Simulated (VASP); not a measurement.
A run of VASP 6.6.1:

The input INCAR:

```
PREC = Accurate
ENCUT = 600
EDIFF = 1E-6
ISMEAR = 0
SIGMA = 0.08
LREAL = F
LASPH = T
NELM = 120
ALGO = Normal
ISIF = 3
LWAVE = F
LCHARG = F
GGA = PE
IVDW = 13
IBRION = 2
NSW = 40
EDIFFG = -0.005
LATTICE_CONSTRAINTS = .TRUE. .TRUE. .FALSE.
KPAR = 4
```

KPOINTS

```
Automatic mesh
0
Gamma
  12 12 1
```

The input POSCAR:

```
TaS2
1.0
    3.3200000000      0.0000000000      0.0000000000
   -1.6600000000      2.8752043400      0.0000000000
    0.0000000000      0.0000000000     19.1200000000
S Ta
2 1
Direct
    0.6666670000      0.3333330000      0.4184100400
    0.6666670000      0.3333330000      0.5815899600
    0.3333330000      0.6666670000      0.5000000000
```

Potentials or basis: VASP PAW PBE potentials, release 64 (S, Ta_pv).

Command:

```bash
$ cat potpaw_PBE.64/S/POTCAR potpaw_PBE.64/Ta_pv/POTCAR > POTCAR
$ mpirun -np 4 vasp_std > vasp.out
```

Hardware: 4 MPI ranks on Intel(R) Xeon(R) 6975P-C (Granite Rapids), with other jobs on the host.

**Question.** Estimate the wall time of this run.

**Answer.** Wall time 31 s on 4 MPI ranks on Intel(R) Xeon(R) 6975P-C (Granite Rapids) (shared host), peak memory 0.4 GiB a rank. Counts: scf iterations 33, k points 19, ion steps 4.
